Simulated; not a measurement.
**Formation energy of fluorite-structured ThS2**

Method: r²SCAN, scalar-relativistic; no spin polarisation; PAW, 500 eV, 6×6×6 k-mesh, Gaussian smearing of 0.05 eV. The datasets are the program's generated set soft_2.

The start was a prototype's sites filled with these elements. The Crystallography Open Database lists the compound in space group Pnma, so this is a trial structure.

It takes space group Fm-3m (No. 225, cubic). The conventional cell has a = 6.677 Å, b = 6.677 Å, c = 6.677 Å, α = 90.00°, β = 90.00°, γ = 90.00°. Th (site symmetry m-3m) is surrounded by 8 S at 2.89 Å. S (site symmetry -43m) has 4 Th at 2.89 Å as nearest neighbours. (Neighbours are counted to 15 % beyond the shortest distance.)

The elements were computed in their standard states with the same datasets, cutoff and functional (metals past bismuth relaxed, though not below 94.5 % of their measured volumes, the rest of the way estimated from pressure and bulk modulus). Absolute energies hang on the potentials; compare differences alone.

Energy of the relaxed cell (3 atoms, smearing extrapolated to zero): -15063.132 eV. Elements, in eV/atom: Th -13244.567, S -905.816.

Q: What is the formation energy?

A: [-15063.132 − (1 × -13244.567 + 2 × -905.816)] / 3 = -2.31 eV/atom, or -223 kJ per mole of atoms.

The value is for 0 K, without zero-point energy. Uncorrected semilocal values for oxides, chalcogenides and halides often miss by tenths of an eV an atom. A negative value shows stability against the elements alone, not against other compounds or structures.

Bader charges against formal ones: Th +2.42 (+4), S −1.21 (−2). The cations give up 60 % of the formal charge; Bader charges stay under formal ones because the anions' density reaches into the cations' basins, the more so the higher the formal charge and the softer the anion.

Formal charges Th⁴⁺, S²⁻ balance and leave closed shells on every ion, so a band insulator is expected, and the gap is 2.93 eV.

Semilocal functionals underestimate band gaps, commonly by a third or more. These numbers lack spin–orbit coupling.

Run times: 6 of the runs behind this (r2SCAN single point; inputs of 3 atoms) took 6.8 to 24 s of wall time each (median 8.5 s), on 4 threads (processor not recorded). The program was a development build.
